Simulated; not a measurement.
# EuFe2As2 in the ThCr2Si2-type structure

Level of theory: DFT, PBE+U (U_eff = 6 eV on Eu 4f), scalar-relativistic, collinear spin; plane waves to 420 eV with PAW datasets, 10×10×10 k-mesh, Gaussian smearing of 0.05 eV. The datasets are the program's generated set soft_2.

```xyz
5
Lattice="-1.9812 1.9812 5.6531 1.9812 -1.9812 5.6531 1.9812 1.9812 -5.6531" Properties=species:S:1:pos:R:3 pbc="T T T"
Eu    0.0000    0.0000    0.0000
Fe    0.0000    1.9812    2.8265
Fe    1.9812    0.0000    2.8265
As    0.0000    0.0000    4.0147
As    0.0000    0.0000    7.2914
```

The Crystallography Open Database holds a cell of this formula and space group, from which this one stands far in volume, proportions or bonds. The database's entry of this formula in the relaxed cell's space group, I4/mmm, has axes of 3.906 × 3.906 × 12.125 Å and 18.50 Å³/atom (2008), the relaxed one 3.962 × 3.962 × 11.306 Å and 17.75.

Magnetic state: ferromagnetic, site spin moments Eu 6.93; Fe -0.08 μB.

Path: Γ–X–P–N–Γ–M–S | S0–Γ | X–R | G–M, with Γ = (0.000, 0.000, 0.000), X = (0.000, 0.000, 0.500), P = (0.250, 0.250, 0.250), N = (0.000, 0.500, 0.000), M = (0.500, 0.500, -0.500), S = (0.281, 0.719, -0.281), S0 = (-0.281, 0.281, 0.281), R = (-0.061, 0.061, 0.500), G = (0.500, 0.500, -0.061) in reciprocal vectors of the calculation's cell.

Question: Is it a metal or an insulator, and if it has a gap, where are the band edges on this path?

Answer: A metal: bands cross the Fermi level.

Levels between -5 and 3 eV from the Fermi level at the path's named points:
| point | spin | below E_F (eV) | above E_F (eV) |
| --- | --- | --- | --- |
| Γ | up | -3.53 -3.53 -3.53 -2.92 -2.92 -2.34 -2.29 -2.14 -2.14 -2.05 -2.04 -1.92 -1.92 -0.67 -0.48 -0.17 -0.13 -0.13 | 0.14 0.60 2.59 2.63 2.63 |
| Γ | down | -3.46 -3.43 -3.43 -2.91 -2.91 -2.39 -0.76 -0.71 -0.20 -0.14 -0.14 | 0.54 0.82 2.52 2.52 |
| X | up | -3.87 -3.42 -3.26 -2.35 -2.17 -2.15 -2.08 -2.06 -2.05 -2.04 -2.03 -1.65 -1.56 -1.46 -0.78 -0.49 -0.30 -0.29 -0.28 | 0.84 0.85 |
| X | down | -3.80 -3.34 -3.11 -2.04 -1.89 -1.61 -1.54 -0.73 -0.52 -0.46 -0.39 -0.38 | 0.78 0.78 |
| P | up | -3.81 -3.34 -3.34 -2.56 -2.16 -2.16 -2.10 -2.05 -2.05 -2.03 -2.03 -1.54 -1.51 -1.51 -0.63 -0.63 -0.30 -0.29 -0.28 | 0.84 0.84 |
| P | down | -3.72 -3.21 -3.21 -2.40 -1.62 -1.58 -1.58 -0.60 -0.60 -0.52 -0.39 -0.39 | 0.78 0.78 |
| N | up | -4.95 -3.53 -3.47 -3.29 -2.88 -2.22 -2.16 -2.11 -2.06 -2.04 -2.02 -1.91 -1.34 -1.13 -1.09 -1.03 -0.67 -0.56 | 0.84 0.91 1.56 2.29 |
| N | down | -4.82 -3.46 -3.39 -3.18 -2.85 -1.37 -1.27 -1.14 -1.11 -0.78 -0.61 | 1.02 1.12 1.41 2.15 |
| M | up | -3.70 -3.52 -3.52 -3.08 -3.08 -2.40 -2.20 -2.12 -2.12 -1.96 -1.87 -1.87 -1.87 -1.36 -0.36 -0.14 | 0.17 0.17 0.60 0.79 1.29 2.68 2.68 |
| M | down | -4.96 -3.54 -3.53 -3.53 -2.87 -2.87 -2.38 -1.24 -0.19 -0.08 | 0.06 0.06 0.54 0.64 1.74 2.82 2.82 |
| S and S0 | up | -4.51 -3.71 -3.42 -3.34 -2.85 -2.21 -2.15 -2.10 -2.06 -2.04 -1.95 -1.92 -1.53 -1.17 -0.95 -0.95 -0.93 -0.06 | 0.67 0.89 2.13 2.34 2.40 |
| S and S0 | down | -4.42 -3.60 -3.41 -3.24 -2.70 -1.57 -1.24 -1.07 -0.99 -0.97 -0.18 | 0.67 1.02 2.26 2.32 2.56 |
| R and G | up | -3.92 -3.42 -3.33 -2.40 -2.16 -2.16 -2.06 -2.05 -2.04 -2.03 -2.01 -1.70 -1.59 -1.43 -0.79 -0.43 -0.31 -0.23 -0.21 | 0.84 0.92 |
| R and G | down | -3.83 -3.34 -3.18 -2.01 -1.99 -1.63 -1.51 -0.77 -0.44 -0.41 -0.40 -0.27 | 0.78 0.86 |

For elements this heavy, spin–orbit coupling would shift levels and gaps; it isn't included here. The run wasn't fully tested for a lower electronic state. Site moments are of spin, integrated over atomic spheres.

Time and hardware: the run behind this (5 atoms in its input, 2 SCF iterations) needed 77 s on 4 threads of AMD EPYC 7R43 (Zen 3), with a peak memory of 2.6 GiB. Command: `dft run input.yaml --threads 4 --pin off --max-ram 7168MiB --backend cpu --events-out ev --progress --plain --runs-dir out`. The host was shared with other jobs. The program was a development build.
